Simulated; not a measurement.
The calculation used an electronic-structure code, DFT PBE, scalar-relativistic, plane waves, PAW. All cells share a 420 eV cutoff and Γ-centred k meshes spaced about 0.3 Å⁻¹ or finer (0.25 for metals, 2π included). No spin polarisation.

This relaxed ScIn₂Sb₃ cell comes from a structure search over trial cells.

```cif
data_structure
_symmetry_space_group_name_H-M 'P3m1'
_symmetry_Int_Tables_number 156
_cell_length_a 4.5563
_cell_length_b 4.5563
_cell_length_c 11.1459
_cell_angle_alpha 90.000
_cell_angle_beta 90.000
_cell_angle_gamma 120.000
_cell_volume 200.39
loop_
_atom_site_label
_atom_site_type_symbol
_atom_site_symmetry_multiplicity
_atom_site_Wyckoff_symbol
_atom_site_fract_x
_atom_site_fract_y
_atom_site_fract_z
_atom_site_occupancy
Sc1 Sc 1 a 0.00000 0.00000 0.19187 1
In1 In 1 a 0.00000 0.00000 0.90087 1
In2 In 1 c 0.66667 0.33333 0.55350 1
Sb1 Sb 1 b 0.33333 0.66667 0.02284 1
Sb2 Sb 1 a 0.00000 0.00000 0.64785 1
Sb3 Sb 1 c 0.66667 0.33333 0.30007 1
```

Q: Does it survive phonon and random-displacement tests?

A: As far as tested, yes. The phonons on a 2×2×1 q mesh of the computed 6-atom cell show no imaginary mode. After random moves of the atoms it relaxes back. The optical modes at Γ run from 24 to 200 cm⁻¹ without the long-range field that lifts LO modes in polar insulators. Sc is surrounded by 3 Sb at 2.89 Å, 3 Sb at 3.24 Å and 1 In at 3.24 Å; around In on its first site lie 4 Sb at 2.82–2.96 Å and 1 Sc at 3.24 Å; In on its second site has 4 Sb at 2.82–2.83 Å; around Sb on its first site lie 3 In at 2.96 Å and 3 Sc at 3.24 Å; 2 more sites not described.

These runs have no spin–orbit coupling, which can matter for Sb.

Wall-clock times, where recorded: PBE cell relaxation (6 atoms), 2 min on one thread; PBE phonon run, 11 min on 3 threads. They ran on AMD EPYC 9R45 (Zen 5). Launch command of the longer: `dft run input.yaml --threads 3 --pin off --max-ram 7680MiB --backend cpu --events-out ev --progress --plain --runs-dir out`. Each time covers all that its run computed. The hosts were shared, and the program was a development build.
